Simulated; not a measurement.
`F[SiH](F)C(F)(F)F` + HCl → `F[SiH](F)Cl` + `FC(F)F` at 298.15 K and 1 bar (ligand exchange at the Si–C bond).

Computed with an electronic-structure code on PBE0-D4/def2-TZVP structures; ΔE is electronic, products minus reactants. CBS: MP2 limit from def2 TZ/QZ plus the TZ coupled-cluster correction, frozen cores. This one scheme is used for every species.

```csv
species,CCSD(T)/CBS energy (Eh),H − E (kJ/mol),S (J/(mol·K))
`F[SiH](F)C(F)(F)F`,-826.82390,98.7,365.0
HCl,-460.38127,26.6,186.8
`F[SiH](F)Cl`,-949.23245,58.3,299.3
`FC(F)F`,-338.02896,78.4,259.5
```

H − E and S are ideal-gas, rigid-rotor, harmonic terms from PBE0-D4/def2-TZVP. 1 Eh = 2625.50 kJ/mol, R = 8.31446 J/(mol·K).

**Question.** By hand: ΔE, ΔH, ΔS and ΔG.

**Answer.** ΔE = (-949.23245) + (-338.02896) − (-826.82390) − (-460.38127) = -0.05624 Eh = -147.7 kJ/mol. Δ(H − E) = 58.3 + 78.4 − 98.7 − 26.6 = 11.4, so ΔH = -136.3 kJ/mol. ΔS = 299.3 + 259.5 − 365.0 − 186.8 = 7.0 J/(mol·K). ΔG = -136.3 − 298.15 × (7.0)/1000 = -138.4 kJ/mol.

**Question.** By hand: the equilibrium constant, and the temperature at which ΔG would vanish if ΔH and ΔS stayed fixed.

**Answer.** log₁₀ K = −ΔG/(RT ln 10) = 24.2. ΔH and −TΔS have one sign here, so there is no such temperature.

The number of gas molecules stays the same, so ΔS is small and ΔH decides. A doubt of 5 kJ/mol in ΔE shifts log₁₀ K by 0.9 here. Modes under 60 cm⁻¹, often nearly free rotors, make the harmonic entropy too high. These are equilibria of isolated gas molecules and say nothing of rates. Largest T1 diagnostic: 0.013 (customary marks: 0.02 for closed shells, 0.045 for open ones).

Wall-clock times of runs on species here (2 to 8 atoms): PBE0-D4/def2-TZVP relaxation (4 runs), 0.65 to 28 s each; PBE0-D4/def2-TZVP vibrational analysis (4 runs), 1.5 s to 2.2 min each. They ran on 2 to 4 threads of Arm Neoverse V2 (where recorded). Some hosts were shared with other jobs. The program was a development build.
